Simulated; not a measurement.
Structure: Zn3HgTe4, ordered on the zincblende lattice (R3m) with 8 atoms a cell, at its r2SCAN minimum. Zn is surrounded by 4 Te at 2.64–2.68 Å; Zn is surrounded by 4 Te at 2.65–2.68 Å; Zn is surrounded by 4 Te at 2.65–2.67 Å; Hg is surrounded by 4 Te at 2.79–2.81 Å; Te is surrounded by 4 Zn at 2.65–2.68 Å; Te is surrounded by 3 Zn at 2.67 Å and 1 Hg at 2.81 Å; Te is surrounded by 1 Zn at 2.64 Å and 3 Hg at 2.79 Å.

Space group R3m:H (No. 160). a = 4.399 Å, b = 4.399 Å, c = 43.287 Å, α = 90.00°, β = 90.00°, γ = 120.00°
```csv
atom,site,symmetry,x,y,z
Zn,3a,3m,0.0000,0.0000,0.0029
Zn,3a,3m,0.6667,0.3333,0.0834
Zn,3a,3m,0.3333,0.6667,0.1643
Hg,3a,3m,0.0000,0.0000,0.2485
Te,3a,3m,0.6667,0.3333,0.0223
Te,3a,3m,0.3333,0.6667,0.1031
Te,3a,3m,0.0000,0.0000,0.1837
Te,3a,3m,0.6667,0.3333,0.2753
```

3 runs of the program on this cell differ in the functional (and in the settings that go with it). Levels are in eV from each run's valence top; v1 is the last filled band, c1 the first empty one.

Run A, mean stress 0.0 GPa (compression positive):

| point | v4 | v3 | v2 | v1 | c1 | c2 |
| --- | --- | --- | --- | --- | --- | --- |
| Γ | -0.77 | -0.37 | 0.00 | 0.00 | 0.79 | 1.58 |
| T | -0.69 | -0.69 | -0.03 | -0.03 | 1.53 | 1.62 |
| H₂ | -2.16 | -2.07 | -1.92 | -1.88 | 2.43 | 3.03 |
| L | -2.00 | -1.91 | -1.59 | -1.08 | 2.02 | 2.23 |
| S₀ | -2.19 | -2.04 | -1.95 | -1.84 | 2.42 | 3.07 |
| F | -2.09 | -1.79 | -1.24 | -1.00 | 1.42 | 2.16 |

Run B, mean stress +1.5 GPa (compression positive):

| point | v4 | v3 | v2 | v1 | c1 | c2 |
| --- | --- | --- | --- | --- | --- | --- |
| Γ | -0.73 | -0.35 | 0.00 | 0.00 | 0.35 | 1.20 |
| T | -0.65 | -0.65 | -0.03 | -0.03 | 1.16 | 1.26 |
| H₂ | -2.08 | -2.00 | -1.85 | -1.81 | 2.18 | 2.72 |
| L | -1.95 | -1.88 | -1.53 | -1.04 | 1.75 | 1.94 |
| S₀ | -2.12 | -1.97 | -1.89 | -1.78 | 2.16 | 2.76 |
| F | -2.01 | -1.72 | -1.19 | -0.96 | 1.10 | 1.89 |

Run C, mean stress +0.6 GPa (compression positive):

| point | v4 | v3 | v2 | v1 | c1 | c2 |
| --- | --- | --- | --- | --- | --- | --- |
| Γ | -0.81 | -0.37 | 0.00 | 0.00 | 1.23 | 2.04 |
| T | -0.73 | -0.73 | -0.03 | -0.03 | 1.99 | 2.07 |
| H₂ | -2.24 | -2.15 | -1.99 | -1.95 | 2.93 | 3.49 |
| L | -2.06 | -1.97 | -1.66 | -1.13 | 2.51 | 2.67 |
| S₀ | -2.27 | -2.12 | -2.03 | -1.91 | 2.92 | 3.54 |
| F | -2.18 | -1.86 | -1.28 | -1.05 | 1.88 | 2.62 |

Question: Match the runs to PBE, r2SCAN, HSE06.

Answer: A is r2SCAN, B is PBE, C is HSE06. In order of the gap: PBE 0.35, r2SCAN 0.79, HSE06 1.23 eV. The stress vanishes for r2SCAN, which relaxed the cell.

These are computed values for a spin-unpolarised cell that may be hypothetical; none is a measurement.

Spin-orbit coupling is left out; in compounds of Pb, Bi, Tl or Hg it can lower a gap by up to about 1 eV, split its edges or invert the bands.

The program warns that its thresholds are loose for a hybrid's stress.

Wall times with 8 atoms in the input: r2SCAN single point, 67 s; PBE band structure, 71 s; PBE relaxation, 2.4 min; r2SCAN relaxation, 4.6 min; HSE06 single point, 15 min. They ran on 4 threads of Arm Neoverse N1. Launch command: `dft run input.yaml --threads 4 --pin off --max-ram 5529MiB --backend cpu --events-out ev --progress --plain --runs-dir out`. The times give a sense of scale, and aren't a controlled comparison. The hosts were shared, and the program was a development build.
